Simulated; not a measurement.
YbIr2, settings compared

Run with:

```bash
dft run input.yaml --threads 1 --pin off --max-ram 2560MiB --backend cpu --events-out ev --progress --plain --runs-dir out
```

input.yaml:

```yaml
crystal:
  lattice:
    - [0.0, 3.699935, 3.699935]
    - [3.699935, 0.0, 3.699935]
    - [3.699935, 3.699935, 0.0]
  atoms:
    - { symbol: Yb, position: [0.0, 0.0, 0.0] }
    - { symbol: Yb, position: [0.25, 0.25, 0.25] }
    - { symbol: Ir, position: [0.625, 0.625, 0.625] }
    - { symbol: Ir, position: [0.125, 0.625, 0.625] }
    - { symbol: Ir, position: [0.625, 0.625, 0.125] }
    - { symbol: Ir, position: [0.625, 0.125, 0.625] }
  symmetry: { tolerance: 0.0003 }
kpoints:
  mp_grid: { grid: [4, 4, 4], shift: [0, 0, 0] }
magnetization:
  spin_polarized: false
scf:
  occupations: { method: cold, width: 0.0515 }
hamiltonian:
  pseudopotentials: { kind: paw }
  xc: r2scan
basis:
  ecutwfc: 500
output:
  forces: true
  stress: true
  eigenvalues: true
  write_density: true
  write_potential: true
  elf: true
  volumetric_format: npy
```

Origin of the cell: a known structure type with other elements, at an estimated volume, so it need not be a known compound.

Output of this run (shortened):

```
SCF iter   1: F=—  HF=-75413.098585 eV  Δρ=2.88e-1  dr2=9.73e1  dr2_τ=1.18e0
SCF iter   2: F=—  HF=-75457.380967 eV  S|Δr|=    0.00e0  Δρ=2.62e-1  dr2=6.20e1  dr2_τ=3.33e0  defer=24
SCF iter   3: F=—  HF=-75425.766289 eV  S|Δr|=    0.00e0  Δρ=1.89e-1  dr2=3.15e1  dr2_τ=2.50e-1  defer=30
SCF iter   4: F=—  HF=-75410.962041 eV  S|Δr|=    0.00e0  Δρ=7.83e-2  dr2=7.30e0  dr2_τ=6.74e-2  defer=36
SCF iter   5: F=—  HF=-75412.483357 eV  S|Δr|=    0.00e0  Δρ=1.01e-1  dr2=1.02e1  dr2_τ=8.57e-2  defer=24
[… 8 lines left out …]
SCF iter  14: F=—  HF=-75410.766679 eV  S|Δr|=    0.00e0  Δρ=1.70e-4  dr2=2.46e-5  dr2_τ=4.24e-6  defer=29
SCF iter  15: F=—  HF=-75410.766709 eV  S|Δr|=    0.00e0  Δρ=9.60e-5  dr2=8.33e-6  dr2_τ=2.75e-7  defer=29
SCF iter  16: F=—  HF=-75410.766710 eV  S|Δr|=    0.00e0  Δρ=1.35e-4  dr2=2.10e-5  dr2_τ=1.18e-6  defer=29  recentre
SCF iter  17: F=—  HF=-75410.766709 eV  S|Δr|=    0.00e0  Δρ=1.11e-5  dr2=1.04e-7  dr2_τ=8.98e-9  defer=29
SCF iter  18: F=-75410.766709 eV  HF=-75410.766709 eV  S|Δr|=    0.00e0  Δρ=7.85e-6  dr2=6.70e-8  dr2_τ=3.79e-9
SCF 1 converged in 18 iterations: F = -75410.766709 eV  dr2 = 6.70e-8
SCF converged after 18 iterations
Stability not checked: this state was not tested for a lower state beside it, because cold or Methfessel-Paxton smearing, or corrected tetrahedra, fill the levels in a way that the test cannot read (fill_not_monotonic; […]
Free energy (F): -75410.766709 eV
Harris-Foulkes:  -75410.766709 eV  (|F-HF|=4.05e-8)
Internal energy: -75410.768345 eV  (E = F + TS)
E sigma→0 (E₀):  -75410.767254 eV
Entropy (-TS):   0.001636 eV (0.273 meV/atom)
Fermi energy:    21.560317 eV
--- Per-component energies (eV) ---
  E_band       = -107.882199
  E_kinetic    = 3230.524768
  E_local      = -14649.245158  (includes V_loc(G=0)·N_el)
  E_nonlocal   = 1355.884588
  E_hartree    = 6172.696280
  E_xc         = -1355.708798
  E_vxc        = -1810.916435  (∫ρ·V_xc dr)
  E_paw        = -51708.765686  (= ΣΔE_a)
  E_vpaw       = -692.241582  (= ΣTr[D̂ρ^β])
  E_aug_tail   = -0.000107  (compensation charges beyond the density's cutoff)
  E_vtau       = 112.703402  (kinetic-family band-sum trace: ∫τ·v_τ [+ j·A + Jᵃ·Aᵃ] dr)
  E_ewald      = -18456.585070
  E_core_change = 0.430838  (= ΣΔE_core)
  E_smearing   = 0.001636  (= −TS)
  Σ components = -75410.766709   (vs F -75410.766709, Δ=0.00e0)
--- Forces (eV/Å), atoms counted from 1 ---
  atom   1  Yb    -0.000000     0.000000     0.000000
  atom   2  Yb    -0.000000    -0.000000     0.000000
  atom   3  Ir     0.000000    -0.000000    -0.000000
  atom   4  Ir     0.000000    -0.000000     0.000000
  atom   5  Ir     0.000000     0.000000     0.000000
  atom   6  Ir     0.000000    -0.000000     0.000000
  max |Σ_I F_I| component: 5.20e-18 eV/Å
--- Stress (GPa, compression-positive) ---
        8.813367       0.000000       0.000000
        0.000000       8.813367       0.000000
       -0.000000      -0.000000       8.813367
  P = ⅓ Tr σ = 8.8134 GPa (88.134 kbar)
```

The same input was run again with these changes:

1. `crystal.symmetry` { tolerance: 0.0003 } → { detect: false }; `kpoints.mp_grid.grid` [4, 4, 4] → [5, 5, 5]
2. `scf.lower_state_search` default → "off"
3. `scf.lower_state_search` default → standard
4. `total_charge` default → 6; `scf.max_iter` default → 50

```
 run          end  SCF iterations  P (GPa)  max force component (eV/Å)  moment (μB)  ΔE(σ→0) (meV/atom)
base    converged              18     8.81                       0.000            –                   0
   1  cut by time              22        –                           –            –                   –
   2    converged              18     8.81                       0.000            –                0.00
   3    converged              18     8.81                       0.000            –                0.00
   4    converged              23        –                       0.000            –                   –
```

Energies are compared only where functional, datasets, charge and starting cell are the same.

Not properties of the system: run 4 (a charge that the system can't hold).

Caveats of the base run: f shells without a U or exact exchange are poorly placed; no spin polarisation, so a magnetic state may lie lower; no spin-orbit coupling, though heavy elements are present; the k mesh is coarse if the cell is a metal.

Run 4: charged cell with a uniform background, whose pressure depends on convention.

Time of the base run: 34 s of wall time on 1 CPU thread(s) of a shared host, from the program's own first density.
